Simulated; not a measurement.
# HfPt (CsCl type): a single-point run

Aim: a sound single-point run of HfPt (CsCl type). The structure is shown as the input types it.

Method: DFT PBE, scalar-relativistic, plane waves, PAW.

## 1. The structure to begin with

The structure is cubic, space group Pm-3m (No. 221). Conventional cell: a = 3.333 Å, b = 3.333 Å, c = 3.333 Å, α = 90.00°, β = 90.00°, γ = 90.00°. Hf (site symmetry m-3m) has 8 Pt at 2.89 Å as nearest neighbours. Pt (site symmetry m-3m) is surrounded by 8 Hf at 2.89 Å.

As a file:

```
Hf Pt
1.0
     3.33313    0.00000    0.00000
     0.00000    3.33313    0.00000
     0.00000    0.00000    3.33313
Hf Pt
1 1
Direct
  0.00000 0.00000 0.00000
  0.50000 0.50000 0.50000
```

## 2. The run

Input file input.yaml:

```yaml
crystal:
  lattice:
    - [3.333129861, 0.0, 0.0]
    - [0.0, 3.333129861, 0.0]
    - [0.0, 0.0, 3.333129861]
  atoms:
    - { symbol: Hf, position: [0.0, 0.0, 0.0] }
    - { symbol: Pt, position: [0.5, 0.5, 0.5] }
basis:
  ecutwfc: 420
  ecutrho_ratio: 4
kpoints:
  mp_grid: { grid: [1, 1, 1] }
hamiltonian:
  xc: pbe
scf:
  occupations: { method: gaussian, width: 0.05 }
  max_iter: 100
output:
  forces: true
  stress: true
```

Command:

```sh
$ dft run input.yaml --threads 2 --pin off --max-ram 2662MiB --backend cpu --events-out ev --progress --plain --runs-dir out
```

Q: Will this input give a usable result? If not, why, and what should change?

This run ends as converged. It gives a pressure of -25 GPa, which is large.

Look at the input: kpoints.mp_grid.grid is [1, 1, 1]. The zone is sampled at a single point, which suits only large cells or molecules.

To check: set kpoints.mp_grid.grid to [10, 10, 10].

Timing: of two timed runs behind this (inputs of 2 atoms), the shorter took 0.32 s of wall time and the longer 1.1 s, on 2 threads of Arm Neoverse V2. For example: PBE single point, 1.1 s. The hosts were shared, so the times are rough. The program was a development build.
